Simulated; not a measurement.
An ordered 4-atom cell of MgCdTe2 on the zincblende lattice (R3m), relaxed with r2SCAN, was run under altered settings. All numbers are computed, without spin polarisation but where a row says otherwise.

```xyz
4
Lattice="2.3047 1.3306 7.5032 -2.3047 1.3306 7.5032 0.0000 -2.6612 7.5032" Properties=species:S:1:pos:R:3 pbc="T T T"
Mg    2.3047    1.3306    7.5218
Cd    0.0000    0.0000   11.2428
Te    0.0000    0.0000    8.4032
Te    0.0000    0.0000   19.7270
```

The base run's other keys:
```yaml
kpoints:
  mp_grid: { grid: [4, 4, 4] }
hamiltonian:
  xc: hse06
scf:
  occupations: { method: fixed }
  n_extra_bands: 5
```

It takes 15 iterations with 2713 plane waves at 420 eV and 13 k points, and leaves a mean stress of +0.09 GPa. The gap over this mesh is 2.169 eV. It ran on 4 threads of Arm Neoverse N1, on a shared host.

Outcomes, with energy and stress as changes against the base:

| setting | outcome | ΔF (meV/atom) | Δ mean stress (GPa) | gap on the mesh (eV) | iterations | wall time |
| --- | --- | --- | --- | --- | --- | --- |
| hamiltonian.xc: hf | converged | – | +3.0 | 7.922 | 24 | 2.2 min |
| PBE hybrid, exx coeff 0.05, unscreened | converged | – | +0.7 | 1.594 | 13 | 76 s |
| scf.eigensolver.kind: dense | refused | – | – | – | – | 12 s |

A dash marks a value that wasn't obtained or can't be compared. Stress is positive in compression. The base took 82 s.

- hamiltonian.xc: hf. The mean stress moves by +3.0 GPa and the gap on the mesh by +5.753 eV (to 7.922). It's another functional on the same cell, so totals aren't comparable.
- PBE hybrid, exx coeff 0.05, unscreened. That is 5 % exact exchange, at all ranges, against HSE06's 25 % screened at 0.208 1/Å. The mean stress moves by +0.7 GPa and the gap on the mesh by -0.575 eV (to 1.594). Totals of different functionals aren't comparable.
- scf.eigensolver.kind: dense. It is rejected at once. Error: memory limit exceeded: the `hybrid cycle` phase needs 4.53 GiB against the run's memory maximum of 3.60 GiB (the exchange builds sum over pairs of orbitals there, since a memory limit declined their separable form […]

No spin-orbit coupling is included; it can move band edges with weight on the heavy atoms by tenths of an eV.

The stress of a hybrid is loosely converged in these runs.
